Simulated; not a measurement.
Is this Cd4Te3Se structure a true minimum?

It was reached by relaxing an invented guess, and it needn't be the stable form of this composition.

Level of theory: DFT PBE, scalar-relativistic, plane waves, PAW. Cutoff 420 eV; k points 8×8×4 on the computed 8-atom cell (Γ-centred); Gaussian smearing, width 0.02 eV; no spin polarisation.

The cell below (8 atoms, space group P-4m2 (No. 115)) is relaxed within its symmetry.

```yaml
crystal:
  lattice:
    - [4.61101, 0.00000, 0.00000]
    - [0.00000, 4.61101, 0.00000]
    - [0.00000, 0.00000, 12.99241]
  atoms:
    - { symbol: Cd, position: [0.50000, 0.00000, 0.62973] }
    - { symbol: Cd, position: [0.00000, 0.50000, 0.88816] }
    - { symbol: Cd, position: [0.50000, 0.00000, 0.11184] }
    - { symbol: Cd, position: [0.00000, 0.50000, 0.37027] }
    - { symbol: Te, position: [0.50000, 0.50000, 0.24091] }
    - { symbol: Te, position: [0.00000, 0.00000, 0.50000] }
    - { symbol: Te, position: [0.50000, 0.50000, 0.75909] }
    - { symbol: Se, position: [0.00000, 0.00000, 0.00000] }
```

For the test it was strained at random (σ = 1.5 % a component), the atoms were moved at random (σ = 0.15 Å), and all was relaxed again on a coarse 4×4×1 mesh (in the run’s order of axes) with 0.10 eV smearing, with no symmetry imposed.

These runs have no spin–orbit coupling, which can matter for Te.

Q: Is the structure stable against such a distortion?

A: It returns, within 1 meV/atom of the unmoved cell on that mesh and with the same symmetry when read at 0.1 Å (P1 at 0.01 Å, so small strains and shifts remain). No instability shows in this cell; modes of other wave vectors, which need another repeat, aren't tested.

Wall time of the runs with 8 atoms in the input, where recorded: PBE single point, 4.8 s; PBE cell relaxation (2 runs), 54 s to 1.8 min each. They ran on 4 threads of Arm Neoverse N1. Launch command: `dft run input.yaml --threads 4 --pin off --max-ram 8192MiB --backend cpu --events-out ev --progress --plain --runs-dir out`. This isn't a like-for-like benchmark. The hosts were shared, so the times are rough. The program was a development build.
